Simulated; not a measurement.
Elements on the sites of an ideal hcp lattice, at a guessed lattice constant:

```
Li Si Ti Cu
1.0
     4.29814   -2.48153   -4.58468
     4.29814   -2.48153    4.58468
    -1.43271   -7.44459    0.00000
Li Si Ti Cu
5 5 5 5
Direct
  0.64167 0.89167 0.60000
  0.74167 0.99167 0.20000
  0.85833 0.60833 0.40000
  0.95833 0.70833 0.00000
  0.75833 0.50833 0.80000
  0.14167 0.39167 0.60000
  0.04167 0.29167 0.00000
  0.84167 0.09167 0.80000
  0.05833 0.80833 0.60000
  0.45833 0.20833 0.00000
  0.44167 0.69167 0.40000
  0.55833 0.30833 0.60000
  0.15833 0.90833 0.20000
  0.65833 0.40833 0.20000
  0.25833 0.00833 0.80000
  0.94167 0.19167 0.40000
  0.24167 0.49167 0.20000
  0.54167 0.79167 0.00000
  0.34167 0.59167 0.80000
  0.35833 0.10833 0.40000
```

Cell and atoms were relaxed without symmetry on coarser meshes and computed once more. Theory: DFT PBE, scalar-relativistic, plane waves, PAW.

Plane waves to 420 eV, a k mesh through Γ of 5×6×5 on the computed 20-atom cell and Gaussian smearing (0.10 eV); no spin polarisation.

The relaxation ran on 2×2×2 (shifted) and then 3×4×3 k points with a smearing of 0.1 eV, from sites shaken by 0.02 Å.

Question: What does the relaxation give?

Answer: A volume of 14.95 Å³/atom and no gap on the mesh. It lies 0.11 eV/atom below the elements' standard states (static lattices, no corrections for gases). The atoms leave their sites by 0.58 Å (root mean square) and 0.93 Å at most, and the cell stretches by up to 11.7 % at fixed volume, so the lattice hasn't survived.

```
CELL_PARAMETERS angstrom
4.84528 -2.62286 -4.32130
4.42508 -2.75708 4.00701
-1.02478 -7.17160 0.17715
ATOMIC_POSITIONS crystal
Li 0.66408 0.83762 0.64351
Li 0.76189 0.02438 0.12262
Li 0.88169 0.47316 0.42369
Li 0.94502 0.68822 0.97876
Li 0.81134 0.43915 0.79873
Si 0.22354 0.48160 0.50465
Si 0.99363 0.27441 0.08993
Si 0.84722 0.05581 0.75130
Si 0.13619 0.86035 0.57963
Si 0.38521 0.21649 0.02572
Ti 0.49238 0.73330 0.41285
Ti 0.53326 0.29576 0.64301
Ti 0.19500 0.85992 0.21070
Ti 0.57188 0.45360 0.20126
Ti 0.19730 0.08750 0.79927
Cu 0.85635 0.09922 0.40895
Cu 0.18693 0.47048 0.18831
Cu 0.55789 0.86973 0.97864
Cu 0.37826 0.63702 0.84546
Cu 0.37883 0.12658 0.40367
```

Cost: 2 runs of about 21 core-minutes in all (earlier runs that led there not counted), on Intel Xeon Platinum 8259CL (Skylake/Cascade Lake) (shared hosts).